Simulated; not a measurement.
# Photoemission of Si(111) with Br on 75 % of the top atoms and H on the rest, part 2 of 2

Aim: core-level components, unfolded bands and work function of Si(111) with Br on 75 % of the top atoms and H on the rest.

DFT, PBE, plane-wave PAW, default files, scalar-relativistic.

So far, gap on the k-mesh (eV): step 2 (relaxing the atoms) 1.05.

**3. Layer-resolved bands, DOS and potential (continued)**

From the valence-band maximum. Planar mean, electrostatic potential against z:

z (Å), planar mean, electrostatic potential (eV) and a bar from the least value:
```
      0.0        5.0 #############################
      0.5        4.9 #############################
      1.0        4.7 #############################
      1.5        4.6 #############################
      2.0        4.6 #############################
      2.5        4.6 #############################
      3.0        4.6 #############################
      3.5        4.6 #############################
      4.0        4.6 #############################
      4.5        4.6 #############################
      5.0        4.6 #############################
      5.5        4.6 #############################
      6.0        4.5 ############################
      6.5        4.0 ###########################
      7.0        2.1 ########################
      7.5        1.8 #######################
      8.0       -4.1 #############
      8.5       -9.8 ###
      9.0      -11.0 
      9.5       -6.9 ########
     10.0       -0.1 ####################
     10.5        2.0 ########################
     11.0       -2.0 #################
     11.5       -8.5 #####
     12.0      -11.3 
     12.5       -8.6 #####
     13.0       -2.1 #################
     13.5        2.0 ########################
     14.0        0.1 ####################
     14.5       -6.7 ########
     15.0      -11.1 
     15.5       -9.9 ##
     16.0       -4.3 #############
     16.5        1.7 #######################
     17.0        1.5 #######################
     17.5       -3.4 ##############
     18.0       -3.5 ##############
     18.5        2.1 ########################
     19.0        4.8 #############################
     19.5        5.3 ##############################
     20.0        5.4 ##############################
     20.5        5.4 ##############################
     21.0        5.4 ##############################
     21.5        5.4 ##############################
     22.0        5.4 ##############################
     22.5        5.4 ##############################
     23.0        5.4 ##############################
     23.5        5.4 ##############################
     24.0        5.2 ##############################
     24.5        5.1 #############################
```

Shapes are the site's partial DOS without matrix elements, which overweights lines from ligand s bands. Intensity against emission energy less the core level's binding energy, zero at the valence-band maximum; read off at these points; 7 of 10 lines; values in % of the unpolarised maximum:

```tsv
emission energy less the core level's binding energy (eV)	Br K-beta valence	Br K-beta valence, E along x	Br K-beta valence, E along y	Br K-beta valence, E along z	Br L3-N1	Si K-beta	Si K-beta, E along x
-16.50	1.66	1.47	1.47	2.05	30.8	0.796	0.510
-16.00	1.84	1.59	1.59	2.34	50.8	1.18	0.616
-15.50	2.03	1.72	1.72	2.65	79.8	1.89	0.786
-15.00	2.22	1.86	1.86	2.94	99.5	2.51	0.957
-14.50	2.39	2.00	2.00	3.18	88.1	2.26	1.00
-14.00	2.58	2.17	2.17	3.40	59.0	1.69	1.02
-13.50	2.79	2.35	2.35	3.68	35.8	1.45	1.13
-13.00	3.07	2.56	2.56	4.09	22.5	1.53	1.37
-12.50	3.43	2.81	2.81	4.66	15.3	1.88	1.81
-12.00	3.89	3.11	3.11	5.44	11.2	2.68	2.66
-11.50	4.46	3.46	3.46	6.47	9.00	4.24	4.30
-11.00	5.18	3.87	3.87	7.81	7.86	6.74	6.95
-10.50	6.07	4.37	4.37	9.47	7.37	9.82	10.3
-10.00	7.13	4.96	4.96	11.5	7.18	13.1	13.9
-9.50	8.39	5.69	5.69	13.8	7.02	15.9	17.3
-9.00	9.88	6.59	6.59	16.4	6.73	16.9	18.6
-8.50	11.7	7.72	7.72	19.6	6.32	16.1	17.9
-8.00	13.9	9.17	9.17	23.4	5.94	15.7	17.4
-7.50	16.7	11.1	11.1	28.0	5.69	18.2	19.3
-7.00	20.3	13.6	13.6	33.6	5.56	25.1	24.9
-6.50	24.7	16.9	16.9	40.3	5.45	31.2	29.6
-6.00	30.4	21.6	21.6	47.9	5.24	29.6	28.3
-5.50	37.7	28.3	28.3	56.4	5.02	26.8	24.8
-5.00	47.1	38.0	38.0	65.3	4.68	30.2	27.8
-4.50	59.0	51.7	51.7	73.6	4.52	47.5	43.8
-4.00	72.2	69.5	69.5	77.7	4.36	71.1	65.7
-3.50	84.7	90.0	90.0	74.2	3.56	84.8	81.8
-3.00	94.6	110	110	64.3	2.59	93.0	93.2
-2.50	99.7	123	123	52.4	1.91	99.4	103
-2.40	100.0	125	125	50.1	1.81	99.9	104
-2.10	98.9	127	127	43.6	1.54	99.2	103
-2.00	97.9	126	126	41.6	1.46	98.4	101
-1.50	88.2	116	116	32.6	1.16	87.6	88.6
-1.00	72.7	96.4	96.4	25.2	0.936	62.4	68.4
-0.50	55.6	73.8	73.8	19.1	0.778	37.0	45.6
0.00	40.7	53.8	53.8	14.5	0.671	19.5	24.9
0.50	29.6	38.8	38.8	11.2	0.595	9.03	11.0
1.00	21.9	28.4	28.4	8.95	0.536	4.81	5.47
```

Window up to 4.7 eV. Shell moments, by row:

```tsv
element	shell	occupied states an atom	centre of occupied part (eV)	rms width of occupied part (eV)	centre up to the window's top (eV)	rms width up to the window's top (eV)
Br	4s	1.86	-14.12	2.501	-13.39	4.237
Br	4p	5.256	-2.875	1.648	-2.375	2.28
H	1s	1.035	-5.062	2.357	-2.874	4.256
Si	3s	1.178	-8.007	2.45	-4.958	5.375
Si	3p	2.745	-3.822	2.678	-1.298	4.069
```

Shapes are the site's partial DOS without matrix elements, which overweights lines from ligand s bands. Emission peaks, by row:

```tsv
line	energy (eV)	height (%)
Br K-beta valence	-2.375	100
Br K-beta valence, E along x	-2.125	126.6
Br K-beta valence, E along y	-2.125	126.6
Br K-beta valence, E along z	-3.975	77.71
Br L3-N1	-14.93	100
Si K-beta	-9.025	16.86
Si K-beta	-6.375	31.45
Si K-beta	-2.325	100
Si K-beta, E along x	-8.975	18.57
Si K-beta, E along x	-6.375	29.81
Si K-beta, E along x	-2.325	104.3
Si K-beta, E along y	-8.975	18.57
Si K-beta, E along y	-6.375	29.81
Si K-beta, E along y	-2.325	104.3
Si K-beta, E along z	-14.93	5.664
Si K-beta, E along z	-9.175	13.52
Si K-beta, E along z	-6.375	34.72
Si K-beta, E along z	-2.825	92.7
Si K-beta, E along z	-1.875	92.98
Si L2,3	-9.325	100
Si L2,3	-6.575	72.75
Si L2,3	-3.725	21.72
```

Recipe: projected DOS times atomic cross section and asymmetry factor (linear light, 30° from the polarisation), occupied states only, Fermi edge at 77 K, a Lorentzian width of 0.1 eV growing by 0.05 eV per eV of binding energy, and a resolution of 0.15 eV. Each atom is damped by exp[−depth/(λ cos θ)], θ = 60° from the normal, λ from the universal curve. Curves are cut 10 eV under the photon energy, above any shell that the free atom's threshold puts out of reach, or at the lower edge of the window: 11.2 eV at 21.2 eV, 16.9 eV at 100 eV, 16.9 eV at 1486.7 eV, 16.9 eV at 5950 eV and 16.9 eV at 8047.8 eV. Matrix elements of the solid and inelastic losses aren't modelled, nor non-dipole terms, which matter above 3 keV.

How the area divides among the shells (%):

```tsv
shell	21.2 eV	100 eV	1486.7 eV	5950 eV	8047.8 eV
Br 4s	0.0	21.9	22.7	38.9	43.7
Br 4p	87.4	14.2	40.0	27.2	23.3
H 1s	5.9	1.2	0.0	0.0	0.0
Si 3s	2.4	21.9	29.2	32.0	31.7
Si 3p	4.3	40.8	8.1	1.9	1.4
```

Regions along c: top from 15.2 to 21.8 Å, middle from 9.8 to 15.0 Å, bottom from 3.0 to 9.7 Å.

States with weight above 0.08 nearest the zero at Γ of the zone, within the window kept, -7.5 to 5.0 eV (levels that the program groups as degenerate share a row):

```tsv
E (eV)	weight, total	weight, top	weight, middle	weight, bottom
-1.84	0.20	0.18	0.01	0.00
-1.63	0.48	0.43	0.04	0.00
-1.40	0.94	0.17	0.53	0.22
-1.18	0.44	0.30	0.11	0.00
-0.87	1.92	0.10	1.34	0.44
-0.41	1.92	0.37	0.53	0.91
0.00	1.94	0.45	0.98	0.41
1.65	0.14	0.06	0.07	0.01
1.70	0.24	0.06	0.15	0.03
1.79	0.67	0.08	0.44	0.13
```

The largest force component on a free atom is 0.009 eV/Å, so the atoms are at rest for these settings too.

**4. Core holes**

XPS shifts tell sites apart. Each chosen atom gets a core hole in a self-consistent pass of its own.

Contents of input.yaml:

```yaml
crystal:
  lattice:
    - [7.6791796437, 0.0, 0.0]
    - [3.8395898218, 6.6503646517, 0.0]
    - [0.0, 0.0, 24.7737769138]
  atoms:
    - { symbol: Br, position: [0.0001876655, 0.0001876655, 0.7179507196] }
    - { symbol: Br, position: [0.499624669, 0.0001876655, 0.7179507196] }
    - { symbol: Br_h, position: [0.0001876655, 0.499624669, 0.7179507196] }
    - { symbol: H, position: [0.5, 0.5, 0.6893038344] }
    - { symbol: Si_h, position: [0.0002860526, 0.0002860526, 0.6271486506] }
    - { symbol: Si, position: [0.4994278949, 0.0002860526, 0.6271486506] }
    - { symbol: Si, position: [0.0002860526, 0.4994278949, 0.6271486506] }
    - { symbol: Si_h, position: [0.5, 0.5, 0.6288742289] }
    - { symbol: Si_h, position: [0.8314807864, 0.3342596068, 0.5962864086] }
    - { symbol: Si, position: [0.3342596068, 0.3342596068, 0.5962864086] }
    - { symbol: Si, position: [0.8333333333, 0.8333333333, 0.5960847614] }
    - { symbol: Si, position: [0.3342596068, 0.8314807864, 0.5962864086] }
    - { symbol: Si, position: [0.8333355052, 0.3333322474, 0.5007434593] }
    - { symbol: Si, position: [0.3333322474, 0.3333322474, 0.5007434593] }
    - { symbol: Si, position: [0.8333333333, 0.8333333333, 0.5005046531] }
    - { symbol: Si, position: [0.3333322474, 0.8333355052, 0.5007434593] }
    - { symbol: Si_h, position: [0.1666666667, 0.1666666667, 0.4685182065] }
    - { symbol: Si, position: [0.6665839664, 0.1668320672, 0.4683904258] }
    - { symbol: Si, position: [0.1668320672, 0.6665839664, 0.4683904258] }
    - { symbol: Si, position: [0.6665839664, 0.6665839664, 0.4683904258] }
    - { symbol: Si, position: [0.1666666667, 0.1666666667, 0.373126513] }
    - { symbol: Si, position: [0.6666666667, 0.1666666667, 0.373126513] }
    - { symbol: Si, position: [0.1666666667, 0.6666666667, 0.373126513] }
    - { symbol: Si, position: [0.6666666667, 0.6666666667, 0.373126513] }
    - { symbol: Si, position: [0.0, 0.0, 0.341490118] }
    - { symbol: Si, position: [0.5, 0.0, 0.341490118] }
    - { symbol: Si, position: [0.0, 0.5, 0.341490118] }
    - { symbol: Si, position: [0.5, 0.5, 0.341490118] }
    - { symbol: H, position: [0.0, 0.0, 0.282556835] }
    - { symbol: H, position: [0.5, 0.0, 0.282556835] }
    - { symbol: H, position: [0.0, 0.5, 0.282556835] }
    - { symbol: H, position: [0.5, 0.5, 0.282556835] }
kpoints:
  mp_grid: { grid: [3, 3, 1] }
scf:
  occupations: { method: fermi_dirac, width: 0.02 }
  n_extra_bands: 23
hamiltonian:
  xc: pbe
  pseudopotentials: { kind: paw }
output:
  forces: true
  write_potential: true
  volumetric_format: []
  core_levels:
    shells: { Br_h: "3d", Si_h: "2p" }
    counted_from: conduction_bottom
    add_spin: false
efield:
  axis: 3
  dipole_correction: true
```

Started as:

```bash
> dft run input.yaml --threads 4 --pin off --max-ram 11264MiB --backend cpu --events-out ev --progress --plain --runs-dir out
```

Run time: 2.7 min. Hardware: 4 threads of Arm Neoverse V2, shared host; peak memory 2.5 GiB.

This step gave:

* symmetry operations: 1

Each level is the free energy with the hole less that without it. The electron stays in the lowest empty state, so these are excitation energies, not binding energies. The hole's nearest image is 7.7 Å away, and the holes carry no spin, so absolute levels are rough.

```tsv
atom	region	shell	level (eV)	shift (eV)	j lines (eV)	doubts
Br3	adsorbate	3d	69.40	-	70.01 / 68.99	-
Si5	layer 1	2p	100.57	+0.64	100.97 / 100.36	-
Si8	layer 1	2p	100.02	+0.09	100.43 / 99.82	-
Si9	layer 2	2p	99.90	-0.03	100.31 / 99.70	-
Si17	middle	2p	99.93	+0.00	100.34 / 99.73	-
```

Levels of p, d and f shells are means over their two j lines, weighted by degeneracy; the splitting comes from the atom's own solve. Shifts count from the last listed atom of each element. With the electron kept in the cell, its attraction to the hole differs by site and enters these shifts.

The Si 2p lines of the listed atoms alone (other atoms of the cell aren't counted), as Gaussians 0.3 eV wide, no depth weighting. Intensity against Si 2p level; read off at these points:

Si 2p level (eV), intensity (%) and a bar:
```
    99.00          0 
    99.20          0 
    99.40          4 #
    99.60         58 #################
    99.74        100 ##############################
    99.80         92 ############################
   100.00         21 ######
   100.20         43 #############
   100.36         86 ##########################
   100.40         82 #########################
   100.60         18 #####
   100.80          8 ##
   100.97         18 #####
   101.00         18 #####
   101.20          4 #
   101.40          0 
   101.60          0
```

**5. Summary of results**

```yaml
ionisation_potential: 5.39 eV (upper face; lower face 4.62 eV)
electron_affinity_kohn_sham: 4.33 eV (slab's lowest empty level against the upper vacuum)
si_core_shifts_among_the_listed_atoms_from_the_last_listed_one: -0.03 to +0.64 eV
```

In words: The valence top of Si(111) with Br on 75 % of the top atoms and H on the rest lies 5.39 eV (upper face; lower face 4.62 eV) below the vacuum and the lowest empty level 4.33 eV below the vacuum of the upper face. Only the strongest levels a point were stored, too few to count surface states. The upper face's value lies 0.77 eV above that of the hydrogen-covered lower face; the difference is the dipole step of the groups. Core shifts: Si -0.03 to +0.64 eV. Among the sites run, the most bound Si 2p level is that of Si5 (layer 1), bonded to 3 Si and 1 Br; the least bound, 0.66 eV shallower, that of Si9 (layer 2), bonded to 4 Si. That is the order that electronegative neighbours give as a rule, though screening of the hole enters too. These are excitation energies with the electron kept in the cell, so its attraction to the hole, which differs by site, enters the order. At 21.2 eV the valence spectrum has its highest listed peaks within 10.8 eV at 1.5 eV (Br 4p), 2.0 eV (Br 4p), 2.5 eV (Br 4p) and 3.7 eV (Br 4p). At 1486.7 eV the valence spectrum has its highest listed peaks within 13 eV at 1.5 eV (Br 4p), 2.0 eV (Br 4p), 2.5 eV (Br 4p), 3.7 eV (Br 4p) and 6.6 eV (Si 3s). The shell named is the one with most of the intensity, cross sections included, not always the one with most states there. In the main run, from 1486.7 eV towards hard X-rays the Br 4s share grows by 21 points, as its cross section falls more slowly with photon energy than those of the shells it gains on. The spectra rest on a 3×3×1 mesh, so closely spaced maxima can be ripples of the mesh. The slab's own atoms span 7.1 Å, so bulk bands appear as a few quantum-well levels, and states of the two faces can mix. The affinity uses the Kohn–Sham gap, which is too small, so the true affinity is lower and the true ionisation potential usually higher.

[Logs are printed without paths, hosts, clocks, repeated set-up lines and the standing remarks that a program may print on its own settings, such as how far it seeks lower states.]

[Hosts, paths, dates, database ids (printed as entryN), source tags and the programs' standing remarks are cut or masked in the printed files.]

[Maps of the electrostatic potential energy from the program leave out the sawtooth potential of an applied field or a dipole correction, so their vacuum need not be flat; work functions include it.]
